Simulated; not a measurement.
An input:

```yaml
crystal:
  lattice:
    - [-1.5331026749, 1.5331026749, 1.5331026749]
    - [1.5331026749, -1.5331026749, 1.5331026749]
    - [1.5331026749, 1.5331026749, -1.5331026749]
  atoms:
    - { symbol: Ru, position: [0.0, 0.0, 0.0] }
hamiltonian:
  xc: revpbe
  pseudopotentials:
    kind: paw
    paw:
      Ru: "pseudopotentials/Ru.paw"
basis:
  ecutwfc: 420
  fft_grid_basis: typed
kpoints:
  mp_grid: { grid: [16, 16, 16], shift: [0, 0, 0] }
magnetization:
  spin_polarized: false
scf:
  occupations: { method: fermi_dirac, width: 0.1 }
  lower_state_search: "off"
output:
  stress: true
```

and its output:

```
Engine: dft, aarch64-unknown-linux-gnu
Pseudopotentials: kind: paw
Pseudopotential: Ru, paw, valence charge 16, recommended cutoff 420 eV (normal) 
Functional definition: revPBE
  parameter kappa = 1.245
  parameter beta = 0.06672455060314922
  exchange = pbe_x(kappa = kappa, mu = beta*pi^2/3)
  correlation = pbe_c(beta = beta)
Crystal: 1 atoms, lattice volume = 14.414 Å³
Basis set: ecut = 420 eV, 321 PW (Γ)
Bands: 12, of which v1, the nominal top of the filled ones, is band 8 counted from 1 (7 counted from 0)
Symmetry: 48 space group operations
Space group: Im-3m (ITA 229), of the structure as read, at distance tolerance 2.4e-5 Å
k-points: 145 of 4096
Non-local potential: Ru, projectors of the file, l = 0: 3, l = 1: 2, l = 2: 2, l = 3: 1
PAW form: soft (Blöchl's): semilocal exchange-correlation on the pseudo side does not see the compensation charge
PAW frozen core: Ru, regenerated for the run's functional, and the local potential with it (the file was generated under x = pbe(κ = 0.804, μ = 0.2195149727645171), c = pbe(β = 0.06672455060314922))
PAW one-centre angular grid: Ru, 590 points (default); XC on 64 Gauss nodes
Initial density: superposition of atomic densities (neutral atoms: chi_scale 0, normalization atom), corrected by the library's trained network
Initial wavefunctions: pseudopotential atomic-orbital guess
Functional: x = revpbe(κ = 1.245, μ = 0.2195149727645171), c = pbe(β = 0.06672455060314922)
SCF iter   1: F=—  HF=-5883.293091 eV  |F-HF|=—  |Δ(HF+E_count)|=         —  Δρ=3.38e-3  dr2=5.10e-4  ethr=1.77e-3  ⟨swp⟩=5.0  Hψ=9568  notcnv=0
SCF iter   2: F=—  HF=-5883.293147 eV  |F-HF|=—  |Δ(HF+E_count)|=   5.58e-5  Δρ=1.78e-3  dr2=1.27e-4  ethr=3.18e-6  ⟨swp⟩=2.1  Hψ=4042  notcnv=0
SCF iter   3: F=—  HF=-5883.293258 eV  |F-HF|=—  |Δ(HF+E_count)|=   1.11e-4  Δρ=9.80e-4  dr2=2.20e-5  ethr=7.94e-7  ⟨swp⟩=2.6  Hψ=2770  notcnv=0
SCF iter   4: F=—  HF=-5883.293331 eV  |F-HF|=—  |Δ(HF+E_count)|=   7.27e-5  Δρ=1.24e-4  dr2=6.85e-7  ethr=1.38e-7  ⟨swp⟩=2.0  Hψ=2846  notcnv=0
iter 5 did not close the SCF: its close was put off for the readings that it lacked (scf_convergence_deferred on its scf_iter line)
SCF iter   5: F=-5883.293332 eV  HF=-5883.293332 eV  |F-HF|=1.75e-8  |Δ(HF+E_count)|=   8.75e-7  Δρ=2.10e-5  dr2=4.32e-8  ethr=4.28e-9  ⟨swp⟩=2.0  Hψ=2444  notcnv=0
SCF iter   6: F=-5883.293332 eV  HF=-5883.293332 eV  |F-HF|=6.09e-11  |Δ(HF+E_count)|=   3.73e-9  Δρ=2.11e-6  dr2=2.91e-10  ethr=2.70e-10  ⟨swp⟩=2.0  Hψ=5729  notcnv=0
SCF 1 converged in 6 iterations: F = -5883.293332 eV  dr2 = 2.91e-10
SCF converged after 6 iterations
Free energy (F): -5883.293332 eV
Harris-Foulkes:  -5883.293332 eV  (|F-HF|=6.09e-11)
Internal energy: -5883.224301 eV  (E = F + TS)
E sigma→0 (E₀):  -5883.258816 eV
Entropy (-TS):   -0.069031 eV (-69.031 meV/atom)
Fermi energy:    22.066883 eV
--- Per-component energies (eV) ---
  E_band       = -74.215069
  E_kinetic    = 513.174857
  E_local      = -1321.095380  (includes V_loc(G=0)·N_el)
  E_nonlocal   = 343.407022
  E_hartree    = 425.015140
  E_xc         = -189.929519
  E_vxc        = -238.170106  (∫ρ·V_xc dr)
  E_paw        = -3466.111393  (= ΣΔE_a)
  E_vpaw       = -221.560925  (= ΣTr[D̂ρ^β])
  E_aug_tail   = -0.000179  (compensation charges beyond the density's cutoff)
  E_ewald      = -2187.612761
  E_core_change = -0.072087  (= ΣΔE_core)
  E_smearing   = -0.069031  (= −TS)
  E_closure    = 0.000000  (closes the sum)
  Σ components = -5883.293332   (vs F -5883.293332, Δ=0.00e0)
--- Stress (GPa, compression-positive) ---
        0.074746      -0.000000      -0.000000
       -0.000000       0.074746      -0.000000
       -0.000000      -0.000000       0.074746
  P = ⅓ Tr σ = 0.0747 GPa (0.747 kbar)
```

Run time: the revPBE equation of state behind this took 0.94 s of wall time on 2 threads of Arm Neoverse V1. The host was shared, so the time is rough. The program was a development build.
